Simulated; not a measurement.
# Structure types of BAs compared at 27 GPa

Structure types of BAs are relaxed in primitive cells with their symmetry kept at 27 GPa, on PAW files; LAPW relaxes the small cells further and takes the PAW cell for the others (marked *). The enthalpy is E + pV at zero temperature, without zero-point motion. Only the types listed were tried, and differences under about 5 meV/atom are mesh noise. The real phase may be another.

All numbers are PBE results (scalar-relativistic) from the program, with Fermi–Dirac smearing of 0.05 eV, no spin polarisation. Methods: LAPW: all electrons, basis error target 0.5 meV/atom; PAW: frozen-core files, cutoff 420 eV.

k meshes: rocksalt 16×16×16, CsCl 15×15×15, zincblende 14×14×14, wurtzite 11×11×6, NiAs 12×12×7.

| start type | ends as | a, b, c (Å) | V (Å³/atom) | H − H(lowest), LAPW (meV/atom) |
| --- | --- | --- | --- | --- |
| rocksalt | rocksalt, Fm-3m | 4.387, 4.387, 4.387 | 10.55 | ? |
| CsCl | CsCl, Pm-3m | 2.768, 2.768, 2.768 | 10.61 | 1322.1 |
| zincblende | zincblende, F-43m | 4.573, 4.573, 4.573 | 11.95 | 0.0 |
| wurtzite* | wurtzite, P6_3mc | 3.216, 3.216, 5.334 | 11.94 | 6.9 |
| NiAs* | NiAs, P6_3/mmc | 3.063, 3.063, 5.265 | 10.70 | ? |

Task: What belongs in the row "NiAs*", column "H − H(lowest), LAPW (meV/atom)"?

Result: 783.9.

Task: Give the missing entry: row "rocksalt", column "H − H(lowest), LAPW (meV/atom)".

Result: 646.5.

Run times: 10 timed runs behind this (inputs of 2 to 4 atoms) took 6 to 54 s of wall time each (median 23 s), on one thread of Intel Xeon Platinum 8488C (Sapphire Rapids). Launch command: `dft run input.yaml --threads 1 --pin off --max-ram 3584MiB --backend cpu --events-out ev --progress --plain --runs-dir out`. The hosts were shared, so the times are rough. The program was a development build.
